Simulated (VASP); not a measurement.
Crystal: Zn (an interface model).

```
CELL_PARAMETERS angstrom
2.68593 0.00000 0.00000
-1.34297 2.32608 0.00000
0.00000 0.00000 29.39011
ATOMIC_POSITIONS crystal
Zn 0.00000 0.00000 0.00046
Zn 0.33333 0.66667 0.08385
Zn 0.00000 0.00000 0.16615
Zn 0.33333 0.66667 0.24954
Zn 0.66667 0.33333 0.33379
Zn 0.00000 0.00000 0.41719
Zn 0.66667 0.33333 0.49948
Zn 0.00000 0.00000 0.58288
Zn 0.33333 0.66667 0.66712
Zn 0.66667 0.33333 0.75052
Zn 0.33333 0.66667 0.83281
Zn 0.66667 0.33333 0.91621
```

The cell was built by a generator and needn't be a form met in nature.

Program: VASP 6.6.1. Alike in all runs: task single point; level PBE; potentials or basis VASP PAW PBE potentials, release 64 (Zn); no spin polarisation; cell as given; cutoff (eV) 520; smearing methfessel-paxton 0.1 eV. Hardware: 4 MPI ranks on Intel(R) Xeon(R) 6975P-C (Granite Rapids) (shared host).

Order these runs on this cell by their wall time, lowest first.
A. k mesh 20 × 20 × 3; mesh quality not flagged
B. k mesh 29 × 29 × 4; mesh quality not flagged
C. k mesh 6 × 6 × 1; mesh quality coarse

C (33 s), A (410 s), B (960 s).

Caveats: some runs use coarse meshes.
